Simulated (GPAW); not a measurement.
Runs of GPAW 26.7.0 on VSe. Symmetry: Pm-3m, No. 221, cubic system. The conventional cell has a = 3.320 Å, b = 3.320 Å, c = 3.320 Å, α = 90.00°, β = 90.00°, γ = 90.00°. V (site symmetry m-3m) is surrounded by 8 Se at 2.87 Å. Se (site symmetry m-3m) has 8 V at 2.87 Å as nearest neighbours. The cell comes from a database or a generator and needn't be the stable form of this composition.

```tsv
level	spin	U	fixed moment (μB)	random start of the orbitals	symmetry	gap on the mesh (eV)	pressure (GPa)	moment (μB)
PBE+U	off	V d U = 4 eV	-	-	-	none	-7.6	-
PBE+U	collinear, ferromagnetic start	V d U = 4 eV	3.0	-	-	-	(c)	3.00
r2SCAN+U	off	V d U = 4 eV	-	-	-	none	(a)	-
PBE+U	collinear, random start	V d U = 4 eV	-	yes	point_group=False	none	2.0	2.97
r2SCAN+U	collinear, ferromagnetic start	V d U = 4 eV	-	-	-	none	4.4	3.00
PBE+U	collinear, ferromagnetic start	V d U = 1.5 eV	-	-	-	none	-3.0	2.97
PBE+U	collinear, ferromagnetic start	V d U = 4 eV	-	-	-	none	(b)	2.98
```

Alike in all rows: task single point from a typed occupation; potentials or basis GPAW PAW data sets (gpaw-data 1.2.1), pw; cell as given; k mesh 6 × 6 × 6; cutoff (eV) 600; smearing gaussian 0.05 eV.

Question: Fill in the values left out.

Answer: (a) -6.5; (b) 2.6; (c) 2.8.

Caveats: U without spin polarisation on a metal has little footing (some runs); the PAW data sets were made with another functional, which shifts forces and pressure a little (some runs); the total moment is fixed, so each spin has its own Fermi level (some runs).

A k mesh can miss the band edges, and the runs leave out spin-orbit coupling on Se.

A gap of «none» marks a metal or a gap under the smearing width.

Run times: 7 timed runs behind this (inputs of 2 atoms) took 15 s to 6.9 min of wall time each (median 37 s), on one thread of Intel Xeon Platinum 8488C (Sapphire Rapids) or Intel Xeon at 2.7 GHz. The hosts were shared, so the times are rough.
